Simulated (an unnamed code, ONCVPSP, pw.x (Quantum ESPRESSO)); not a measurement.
From atom to crystal: ONCV potential for N

- Element: N (Z = 7)
- Generator: ONCVPSP 4.0.1
- Type: optimised norm-conserving Vanderbilt (ONCV)
- Functional: PBE
- Relativity: scalar-relativistic
- Frozen core: [He]
- Valence charge: 5
- Reference configuration: 2s2 2p3
- Partial waves: 2s: rc 0.75 bohr, ncon 3, nbas 7, qcut 10.3 1/bohr, 2 projectors, debl 2.7 Ha; 2p: rc 2.50 bohr, ncon 5, nbas 9, qcut 5.8 1/bohr, 1 projector
- Local potential: polynomial inside 0.60 bohr (lpopt 5, dvloc0 4 Ha)
- Core correction: Teter function, fcfact 4.5, rcfact 1.6

Crystal test: fcc N in pw.x 7.5, no spin, 18³ k-points, Fermi–Dirac smearing 0.01 Ry, cutoffs 95/380 Ry. The lattice is a test structure that the element need not adopt, and mesh and smearing are coarse. Spin polarisation is left out.

pw.x input:

```
&control
  calculation='scf', prefix='x', pseudo_dir='./', outdir='./tmp', tstress=.true., disk_io='none'
/
&system
  ibrav=0, nat=1, ntyp=1, ecutwfc=95, ecutrho=380, nbnd=9,
  occupations='smearing', smearing='fd', degauss=0.01
/
&electrons
  conv_thr=1e-09, mixing_beta=0.4, electron_maxstep=70
/
ATOMIC_SPECIES
N 1.0 N.UPF
CELL_PARAMETERS angstrom
  0.00000000 1.56062762 1.56062762
  1.56062762 0.00000000 1.56062762
  1.56062762 1.56062762 0.00000000
ATOMIC_POSITIONS crystal
N 0.0000 0.0000 0.0000
K_POINTS automatic
18 18 18 0 0 0
```

```bash
pw.x < N.scf.in > N.scf.out
```

Question: How does the run end?

Answer: It converges; the pressure is 4.87 GPa against 0.28 GPa from all-electron LAPW. The largest radius (2.50 bohr) exceeds half the bond length (2.09 bohr), so the spheres overlap, which is one possible source of error among others. This is a poor potential for the solid. Atomic configuration tests: 1 of 4 tests not solved or not reliable. The log shows:

```
Message from routine setup:
     using ibrav=0 with symmetry is DISCOURAGED, use correct ibrav instead
     lattice parameter (alat)  =       4.1707  a.u.
     unit-cell volume          =      51.3008 (a.u.)^3
     number of electrons       =         5.00
     number of Kohn-Sham states=            9
     kinetic-energy cutoff     =      95.0000  Ry
     charge density cutoff     =     380.0000  Ry
     scf convergence threshold =      1.0E-09
     Exchange-correlation= PBE
     number of k points=   195  Fermi-Dirac smearing, width (Ry)=  0.0100
     iteration #  1     ecut=    95.00 Ry     beta= 0.40
     total energy              =     -19.97986454 Ry
     estimated scf accuracy    <       0.00012418 Ry
     iteration #  2     ecut=    95.00 Ry     beta= 0.40
     total energy              =     -19.97989115 Ry
     estimated scf accuracy    <       0.00003982 Ry
     iteration #  3     ecut=    95.00 Ry     beta= 0.40
     total energy              =     -19.97989544 Ry
     estimated scf accuracy    <       0.00000121 Ry
     iteration #  4     ecut=    95.00 Ry     beta= 0.40
     total energy              =     -19.97989560 Ry
     estimated scf accuracy    <          1.5E-09 Ry
     iteration #  5     ecut=    95.00 Ry     beta= 0.40
     the Fermi energy is     8.6111 ev
!    total energy              =     -19.97989560 Ry
     estimated scf accuracy    <          3.9E-10 Ry
     smearing contrib. (-TS)   =      -0.00315573 Ry
     The total energy is F=E-TS. E is the sum of the following terms:
     one-electron contribution =       3.60441411 Ry
     hartree contribution      =       1.45749390 Ry
     xc contribution           =      -5.60572477 Ry
     ewald contribution        =     -19.43292312 Ry
     convergence has been achieved in   5 iterations
          total   stress  (Ry/bohr**3)                   (kbar)     P=       48.72
     Message from routine punch:
     Nothing written, as per user request (disk_io='none')
```

One of the runs behind this, made with ONCVPSP, took 2.5 s of wall time on one thread of Intel Xeon at 2.6 GHz. Launch command: `oncvpsp.x < N.dat > N.out`. The host was shared, so the time is rough.
